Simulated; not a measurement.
## AuCu3-type LuPd3

**The experiment.** The Crystallography Open Database holds a cell as deposited of cubic LuPd3 (space group Pm-3m), temperature not stated (1973): a = 4.029 Å, 16.35 Å³/atom.

The computed numbers are results of PBE, scalar-relativistic (no spin polarisation) in a plane-wave PAW code at 420 eV, Γ-centred 8×8×8 mesh, 0.05 eV Gaussian smearing. The datasets are the program's generated set soft_2.

```cif
data_structure
_symmetry_space_group_name_H-M 'Pm-3m'
_symmetry_Int_Tables_number 221
_cell_length_a 4.0880
_cell_length_b 4.0880
_cell_length_c 4.0880
_cell_angle_alpha 90.000
_cell_angle_beta 90.000
_cell_angle_gamma 90.000
_cell_volume 68.32
loop_
_atom_site_label
_atom_site_type_symbol
_atom_site_symmetry_multiplicity
_atom_site_Wyckoff_symbol
_atom_site_fract_x
_atom_site_fract_y
_atom_site_fract_z
_atom_site_occupancy
Lu1 Lu 1 a 0.00000 0.00000 0.00000 1
Pd1 Pd 3 c 0.00000 0.50000 0.50000 1
```

The start was a prototype's sites filled with these elements; the Crystallography Open Database holds the compound in this structure.

The cell above was scaled in volume, its shape and atoms being fixed by the lattice's symmetry. Energies are counted from the cell above.

```json
{"V (Å³/atom)": "16.141", "ΔE (meV/atom)": "24.28", "P from the stress (GPa)": "8.78"}
{"V (Å³/atom)": "16.397", "ΔE (meV/atom)": "12.44", "P from the stress (GPa)": "6.09"}
{"V (Å³/atom)": "16.738", "ΔE (meV/atom)": "2.98", "P from the stress (GPa)": "2.86"}
{"V (Å³/atom)": "17.080", "ΔE (meV/atom)": "0.00", "P from the stress (GPa)": "0.00"}
{"V (Å³/atom)": "17.422", "ΔE (meV/atom)": "2.77", "P from the stress (GPa)": "-2.53"}
{"V (Å³/atom)": "17.763", "ΔE (meV/atom)": "10.61", "P from the stress (GPa)": "-4.76"}
{"V (Å³/atom)": "18.276", "ΔE (meV/atom)": "30.57", "P from the stress (GPa)": "-7.64"}
{"V (Å³/atom)": "18.788", "ΔE (meV/atom)": "58.92", "P from the stress (GPa)": "-10.04"}
```

**Question.** Do the energies and the pressures agree? Compare −ΔE/ΔV between neighbouring points (1 meV/Å³ = 0.1602 GPa) with the mean of their pressures.

**Answer.** 
| interval (Å³/atom) | −ΔE/ΔV (GPa) | mean P (GPa) |
| --- | --- | --- |
| 16.14 to 16.40 | 7.4 | 7.4 |
| 16.40 to 16.74 | 4.4 | 4.5 |
| 16.74 to 17.08 | 1.4 | 1.4 |
| 17.08 to 17.42 | -1.3 | -1.3 |
| 17.42 to 17.76 | -3.7 | -3.6 |
| 17.76 to 18.28 | -6.2 | -6.2 |
| 18.28 to 18.79 | -8.9 | -8.8 |
They differ by 0.04 GPa at most.

**Question.** What do the two routes give for V0, B0 and B0′?

**Answer.** A third-order Birch–Murnaghan fit of the energies: V0 = 17.08 Å³/atom, B0 = 134 GPa, B0′ = 5.2. A polynomial of P in ln V, with B = −dP/d ln V at P = 0: V0 = 17.08 Å³/atom, B0 = 134 GPa, B0′ = 5.1.

B0·V0 = 134.3 GPa × 17.08 Å³ = 14.32 eV/atom sets the scale: near the minimum ΔE ≈ ½ B0 V0 x², with x = V/V0 − 1, and a pressure of 1.3 GPa squeezes the volume by about 1 %. At the ends of the curve: x = −5.5 % predicts 21.6 meV/atom and the run gives 24.3; x = +10.0 % predicts 71.7 meV/atom and the run gives 58.9. Compression costs more and expansion less than the parabola says, since the crystal stiffens as it shrinks; B0′ measures that.

**Comparison.** The computed cell (4.088 Å, 17.08 Å³/atom) differs from the database's by +4.5 % in volume, about +1.5 % in length. PBE usually overestimates volumes by a few per cent.

These numbers lack spin–orbit coupling. The run is a metal.

The close match between energy slopes and stresses shows that the equation of state is internally consistent, so the volume excess over the deposited cell probably comes from the functional rather than from the fit. Near the deposited volume, at 16.397 Å³/atom, the calculation still gives a pressure of 6.09 GPa, which suggests that PBE binds this lattice too weakly. Because the crystal stiffens on compression, the bulk modulus of 134 GPa belongs to the expanded PBE cell and would be higher at the deposited volume.

That stiffness lies between those of soft lutetium and much stiffer palladium, as expected for a palladium-rich compound. Cohesion probably rests on mixing of Pd 4d with Lu 5d states, with some charge moving towards the more electronegative palladium, while the filled 4f shell of trivalent lutetium takes little part. The asymmetry of the curve reflects short-range repulsion, which rises faster on compression than bonding weakens on expansion. Uniform scaling tests neither resistance to shear nor stability against competing Lu–Pd phases.

Time and hardware: 8 of the runs behind this (PBE single point; inputs of 4 atoms) needed 3.7 to 26 s of wall time each (median 4.5 s), on 2 threads of Arm Neoverse V2. Launch command: `dft run input.yaml --threads 2 --pin off --max-ram 2662MiB --backend cpu --events-out ev --progress --plain --runs-dir out`. The hosts were shared with other jobs. The program was a development build.
